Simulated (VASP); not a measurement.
# BeTe: MP2 energy, by NBANDSHIGH

BeTe, F-43m (no. 216), 2 atoms in the cell. HF, MP2; PAW potentials Te_GW, Be_GW (PBE set).

| NBANDSHIGH | MP2 correlation energy (eV) | Exchange part of the second-order energy (eV) | Total energy in Hartree-Fock (eV) | Total energy in MP2 (eV) | Time (s) |
|---|---|---|---|---|---|
| 8 | -0.565 | 0.484 | 2.542 | 1.977 | 9.1 |
| 16 | -2.078 | 1.460 | 2.542 | 0.464 | 9.9 |
| 28 | -3.195 | 2.152 | 2.542 | -0.653 | 9.5 |
| 44 | -3.719 | 2.462 | 2.542 | -1.178 | 9.3 |
| 64 | -4.035 | 2.641 | 2.542 | -1.493 | 9.7 |
| 100 | -4.243 | 2.742 | 2.542 | -1.702 | 10 |

Limits: the cutoff lies under the usual one of these potentials, so the numbers hold a basis-set error; the plane-wave cutoff lies under the usual one for these potentials, so absolute numbers hold a basis-set error; the primitive cell is sampled at Gamma alone, so every total energy is off by electronvolts; only differences at like settings carry meaning.

## Input of the first row

INCAR.step1:
```
ISMEAR = 0
SIGMA = 0.001
EDIFF = 1E-6
PREC = Accurate
LASPH = True
LREAL = False
LCHARG = False
ISYM = -1
ENCUT = 200
GGA = PE
LWAVE = True
ALGO = Normal
```

INCAR.step2:
```
ISMEAR = 0
SIGMA = 0.001
EDIFF = 1E-7
PREC = Accurate
LASPH = True
LREAL = False
LCHARG = False
ISYM = -1
ENCUT = 200
GGA = PE
LHFCALC = True
AEXX = 1.0
ALDAC = 0.0
AGGAC = 0.0
HFRCUT = -1
PRECFOCK = Fast
ALGO = All
LWAVE = True
```

INCAR.step3, as INCAR.step2 but for:
```
- EDIFF = 1E-7
- ALGO = All
+ EDIFF = 1E-8
+ ALGO = Exact
+ NELM = 1
+ NBANDS = 283
```

INCAR.step4, as INCAR.step3 but for:
```
- EDIFF = 1E-8
- ALGO = Exact
- NELM = 1
- NBANDS = 283
+ ALGO = MP2NO
+ LAPPROX = True
+ NBANDS = 288
```

INCAR.step5, as INCAR.step4 but for:
```
- ALGO = MP2NO
- LAPPROX = True
- NBANDS = 288
+ ALGO = Subrot
+ NELM = 1
+ NBANDS = 8
+ NBANDSHIGH = 8
```

INCAR.step6, as INCAR.step5 but for:
```
- HFRCUT = -1
- LWAVE = True
- ALGO = Subrot
- NELM = 1
+ LWAVE = False
+ ALGO = MP2
+ LMAXFOCKAE = 4
```

KPOINTS:
```
k-points
0
Gamma
  1 1 1
```

POSCAR:
```
BeTe
1.0
    0.0000000000      2.7700000000      2.7700000000
    2.7700000000      0.0000000000      2.7700000000
    2.7700000000      2.7700000000      0.0000000000
Te Be
1 1
Direct
    0.7500000000      0.7500000000      0.7500000000
    0.0000000000      0.0000000000      0.0000000000
```

Commands (each step's output is kept before the next begins):
```
cat potpaw_PBE.64/Te_GW/POTCAR potpaw_PBE.64/Be_GW/POTCAR > POTCAR
cp INCAR.step1 INCAR
mpirun -np 8 vasp_std > vasp.out
cp INCAR.step2 INCAR
mpirun -np 8 vasp_std > vasp.out
cp INCAR.step3 INCAR
mpirun -np 8 vasp_std > vasp.out
cp INCAR.step4 INCAR
mpirun -np 8 vasp_std > vasp.out
cp WAVECAR.FNO WAVECAR
cp INCAR.step5 INCAR
mpirun -np 8 vasp_std > vasp.out
cp INCAR.step6 INCAR
mpirun -np 8 vasp_std > vasp.out
```

Changes of the last row against the first:
```
(steps 5 and 6)
- NBANDS = 8
- NBANDSHIGH = 8
+ NBANDS = 100
+ NBANDSHIGH = 100
```

VASP 6.6.1 took 9.1 s on 8 cores (Intel Xeon Platinum 8488C (Sapphire Rapids)), a shared host.
